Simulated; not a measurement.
All numbers below come from DFT PBE, scalar-relativistic, plane waves, PAW. All cells share a 420 eV cutoff and Γ-centred k meshes spaced at most about 0.3 Å⁻¹ (about 0.25 or finer for metals, 2π included). No spin polarisation.

Temperature and zero-point effects are left out.

Question: Which of these relaxed structures of Si2Sn is the lowest in energy?
A.

```xyz
6
Lattice="0.0000 3.8472 3.8472 3.8472 0.0000 3.8472 3.8472 3.8472 0.0000" Properties=species:S:1:pos:R:3 pbc="T T T"
Si    0.9618    0.9618    0.9618
Si    0.9618    2.8854    2.8854
Si    2.8854    2.8854    0.9618
Si    2.8854    0.9618    2.8854
Sn    3.8472    3.8472    3.8472
Sn    5.7708    5.7708    5.7708
```

B.

```xyz
3
Lattice="2.3939 -2.3931 0.0000 2.3939 2.3931 0.0000 -1.7333 0.0000 5.2541" Properties=species:S:1:pos:R:3 pbc="T T T"
Si    0.3346    0.0000    2.9894
Si    2.7199    0.0000    2.2647
Sn    0.0000    0.0000    0.0000
```

C.

```xyz
6
Lattice="3.7001 0.0000 0.0000 -1.8500 3.2044 0.0000 0.0000 0.0000 10.9386" Properties=species:S:1:pos:R:3 pbc="T T T"
Si    0.0000    2.1363   10.4181
Si    0.0000    2.1363    5.9898
Si    1.8500    1.0681    0.5205
Si    1.8500    1.0681    4.9488
Sn    0.0000    2.1363    2.7346
Sn    1.8500    1.0681    8.2039
```

Answer: C. The next of these, B, lies 115 meV/atom higher. Forms: C P6_3/mmc; B C2/m; A cubic Laves (C15) type, Fd-3m. Counting Si atoms around Sn (those within 1.25 times the shortest such distance or 1.15 times the sum of covalent radii; the shortest distance is added where it is long for a bond): C has Sn 8 from 3.1 Å; B has Sn 10 from 3.0 Å; A has Sn 12 from 3.2 Å. All come from invented guesses. The lowest form computed isn't among them: it has Si and Sn ordered on diamond sites, space group P-3m1 (No. 164), 25.3 Å³/atom and lies 139 meV/atom below the best shown. Even the lowest of the cells shown lies +0.27 eV/atom against the elements.

Cells relaxed within their symmetry can be saddle points. Some candidate types were left out of the draw beforehand, so a known form may be missing.
